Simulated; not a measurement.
Computed with DFT PBE, scalar-relativistic, plane waves, PAW. Cutoff 420 eV, Γ-centred 18×18×10 mesh (2-atom cell), Gaussian smearing of 0.10 eV, no spin polarisation.

Energies over the elements count from the elements' standard structures at the same level, with no fitted energy shifts.

Question: Find a candidate hexagonal metal with formula CsBi, with a formation energy near −0.07 eV/atom and a density near 6.68 g/cm³, in a cell of 2 atoms.

Answer: CsBi, space group P-6m2 (No. 187). Around Cs lie 6 Cs at 3.87 Å and 6 Bi at 3.96 Å; Bi is surrounded by 6 Bi at 3.87 Å and 6 Cs at 3.96 Å.

```cif
data_structure
_symmetry_space_group_name_H-M 'P-6m2'
_symmetry_Int_Tables_number 187
_cell_length_a 3.8748
_cell_length_b 3.8748
_cell_length_c 6.5400
_cell_angle_alpha 90.000
_cell_angle_beta 90.000
_cell_angle_gamma 120.000
_cell_volume 85.04
loop_
_atom_site_label
_atom_site_type_symbol
_atom_site_symmetry_multiplicity
_atom_site_Wyckoff_symbol
_atom_site_fract_x
_atom_site_fract_y
_atom_site_fract_z
_atom_site_occupancy
Cs1 Cs 1 b 0.00000 0.00000 0.50000 1
Bi1 Bi 1 e 0.66667 0.33333 0.00000 1
```

The volume per atom is 42.52 Å³ and the density is 6.68 g/cm³. The formation energy is −0.07 eV/atom. The gap on the 18×18×10 mesh of the 2-atom cell is 0 eV (a metal).

The structure comes from a generated guess, relaxed at this level; another structure or a mixture of phases may lie lower. The answer needn't be unique; the calculation gave this one.

Spin–orbit coupling, which can matter for Bi, is left out. A structure relaxed within its symmetry needn't be a true minimum.

Wall times with 2 atoms in the input, where recorded: PBE single point, 4.5 s; PBE cell relaxation (2 runs), 63 s to 4 min each. They ran on one thread of Intel Xeon Platinum 8488C (Sapphire Rapids). Launch command: `dft run input.yaml --threads 1 --pin off --max-ram 2048MiB --backend cpu --events-out ev --progress --plain --runs-dir out`. This isn't a like-for-like benchmark. The hosts were shared, and the program was a development build.
